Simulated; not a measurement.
Forms of SnBi₄Te: one energy to predict

Computed with an electronic-structure code, DFT PBE, scalar-relativistic, plane waves, PAW. All cells share a 420 eV cutoff and Γ-centred k meshes spaced at most about 0.3 Å⁻¹ (about 0.25 or finer for metals, 2π included). No spin polarisation.

All energies are static (0 K, no zero-point motion). Rows are sorted by volume; energies count from the lowest form computed. Coordination counts Bi or Sn atoms around Te (for each partner element, those within 1.25 times its shortest distance or 1.15 times the sum of covalent radii, where it is the nearest in units of that sum or under 1.3; a plus sign parts groups by distance over the sum of covalent radii; the shortest distance is added where it exceeds 1.18 times the sum of covalent radii).

```csv
row,form,source,atoms,coordination,V (Å³/atom),gap on mesh (eV),ΔE (meV/atom)
1,Pmmm,invented,6,Te 12 from 3.7 Å,31.3,0,183
2,R-3m,invented,6,Te 8,32.5,0,111
3,P-3m1,invented,6,Te 6,34.2,0,59
4,P4/mmm,invented,6,Te 6,34.3,0,44
5,P4/nmm,invented,12,Te 5,34.8,0,?
6,P3m1,invented,6,Te 3+3,36.0,0,0
```

The cell of row 5:

```
Sn Bi Te
1.0
     4.57853    0.00000    0.00000
     0.00000    4.57853    0.00000
     0.00000    0.00000   19.94004
Sn Bi Te
2 8 2
Direct
  0.00000 0.50000 0.92846
  0.50000 0.00000 0.07154
  0.00000 0.50000 0.60322
  0.00000 0.50000 0.42542
  0.00000 0.50000 0.26854
  0.00000 0.50000 0.75906
  0.50000 0.00000 0.39678
  0.50000 0.00000 0.57458
  0.50000 0.00000 0.24094
  0.50000 0.00000 0.73146
  0.00000 0.50000 0.07976
  0.50000 0.00000 0.92024
```

Question: How far above the lowest form does the open row lie?

Answer: 31 meV/atom, which puts it above row 6 and below row 4. Counting Bi or Sn atoms around Te, row 5 has Te 5 and the lowest form (row 6) has Te 3+3.

An observed structure of this formula, if there is one, may be missing.

The k mesh leaves some 4 meV/atom of noise in the energy of each metallic cell. These runs have no spin–orbit coupling, which can matter for Bi and Te. Cells relaxed within their symmetry can be saddle points. Some types were kept out of the candidates beforehand, so the set may lack a known form.
